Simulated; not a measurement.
NaLaS2 as one 4-atom ordering (R-3m) on the rocksalt lattice, relaxed with r2SCAN in a plane-wave code. It is trigonal, R-3m (No. 166); conventional cell a = 4.225 Å, c = 19.847 Å, 25.56 Å³ an atom. Na has 6 S at 3.00 Å; La has 6 S at 2.90 Å; S has 3 La at 2.90 Å and 3 Na at 3.00 Å.

The axes x, y and z are those of this cell:
```
Na La S
1.0
     2.11236    1.21957    6.61551
    -2.11236    1.21957    6.61551
     0.00000   -2.43915    6.61551
Na La S
1 1 2
Cartesian
  2.1124 1.2196 6.6155
  0.0000 0.0000 9.9233
  0.0000 0.0000 4.8738
  0.0000 0.0000 14.9727
```

Unstrained: With PBE the valence top lies at Γ–S₀ (0.24 of the way from Γ) and the conduction bottom at F, 2.562 eV higher; the smallest vertical gap, at F, is 2.964 eV. The r2SCAN gap is indirect, 2.922 eV (Γ–S₀ (0.24 of the way from Γ) to F), below the direct gap of 3.335 eV at F. HSE06 gives an indirect gap of 3.383 eV, from Γ–S₀ (0.24 of the way from Γ) to F; the least direct gap is 3.853 eV at F. Meshes: PBE 8×8×8, r2SCAN 8×8×8, HSE06 6×6×6. Strains are changes of length per length, and xy shears are angles. After each strain the atoms were relaxed again with r2SCAN in this cell and within any symmetry left, so distortions that break it or need a larger cell weren't tested; points keep the names that they have in the unstrained zone. The calculation is spin-unpolarised, and the structure need not be a phase that has been made.

Q: Estimate what xy shear, engineering strain (angle) -0.76 % does to the gap.

A: PBE: the gap goes from 2.562 to 2.554 eV (-0.008 eV). r2SCAN: the gap goes from 2.922 to 2.914 eV (-0.008 eV). The r2SCAN energy rises by 0.2 meV an atom.

The runs are scalar-relativistic, without spin-orbit coupling.

Where an edge lies off the special points, it is a point of the mesh or the k point where a search put PBE's edge or least direct gap, reused for the other functionals, whose own edges may lie a little apart.

Wall time of the runs with 4 atoms in the input: PBE single point (2 runs), 3.1 to 27 s each; r2SCAN single point (2 runs), 7.8 to 47 s each; HSE06 single point, 4 min. They ran on 4 threads of Arm Neoverse V1 (where recorded). Launch command of the longest: `dft run input.yaml --threads 4 --pin off --max-ram 4608MiB --backend cpu --events-out ev --progress --plain --runs-dir out`. This isn't a like-for-like benchmark. Some hosts were shared, so the times are rough. The program was a development build.
